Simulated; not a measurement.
# Ti3AlC2: the cost of one run

Program: an electronic-structure code. Level of theory: DFT PBE, scalar-relativistic, plane waves, PAW. These are calculated values, not measurements.

### 1 The structure to begin with

It takes space group P-62m (No. 189, hexagonal). The conventional cell has a = 4.574 Å, b = 4.574 Å, c = 4.978 Å, α = 90.00°, β = 90.00°, γ = 120.00°. Around Ti (site symmetry m2m) lie 2 C at 2.18 Å and 4 Ti at 2.36 Å. Around Al (site symmetry -62m) lie 2 C at 1.51 Å. C (site symmetry 3m) is surrounded by 1 Al at 1.51 Å and 3 Ti at 2.18 Å.

Coordinates:

```cif
data_structure
_symmetry_space_group_name_H-M 'P 1'
_symmetry_Int_Tables_number 1
_cell_length_a 4.5738
_cell_length_b 4.5738
_cell_length_c 4.9785
_cell_angle_alpha 90.000
_cell_angle_beta 90.000
_cell_angle_gamma 120.000
_cell_volume 90.20
loop_
_atom_site_label
_atom_site_type_symbol
_atom_site_fract_x
_atom_site_fract_y
_atom_site_fract_z
_atom_site_occupancy
Ti1 Ti 0.42522 0.00000 0.50000 1
Ti2 Ti 0.00000 0.42522 0.50000 1
Ti3 Ti 0.57478 0.57478 0.50000 1
Al1 Al 0.00000 0.00000 0.00000 1
C1 C 0.00000 0.00000 0.30322 1
C2 C 0.00000 0.00000 0.69678 1
```

Recipe of the guess: random cell by space group and Wyckoff sites (P-62m, No. 189). Lengths come from tabulated atomic sizes and are only a guess.

### 2 Probe: one point on a coarse mesh

Input file input.yaml:

```yaml
crystal:
  lattice:
    - [4.57382643, 0.0, 0.0]
    - [-2.28691322, 3.96104988, 0.0]
    - [0.0, 0.0, 4.97848279]
  atoms:
    - { symbol: Ti, position: [0.42522461, 0.0, 0.5] }
    - { symbol: Ti, position: [0.0, 0.42522461, 0.5] }
    - { symbol: Ti, position: [0.57477539, 0.57477539, 0.5] }
    - { symbol: Al, position: [0.0, 0.0, 0.0] }
    - { symbol: C, position: [0.0, 0.0, 0.30321877] }
    - { symbol: C, position: [0.0, 0.0, 0.69678123] }
basis:
  ecutwfc: 420
kpoints:
  mp_grid: { grid: [6, 6, 4] }
hamiltonian:
  xc: pbe
scf:
  occupations: { method: gaussian, width: 0.1 }
  lower_state_search: "off"
output:
  forces: true
  stress: true
  eigenvalues: true
```

Command:

```console
$ dft run input.yaml --threads 1 --pin off --max-ram 2560MiB --backend cpu --events-out ev --progress --plain --runs-dir out
```

**Question.** How long does this run take on 1 thread of Arm Neoverse V2, shared host, and how much memory does it need?

About 5.8 s, with a peak of 0.32 GiB.
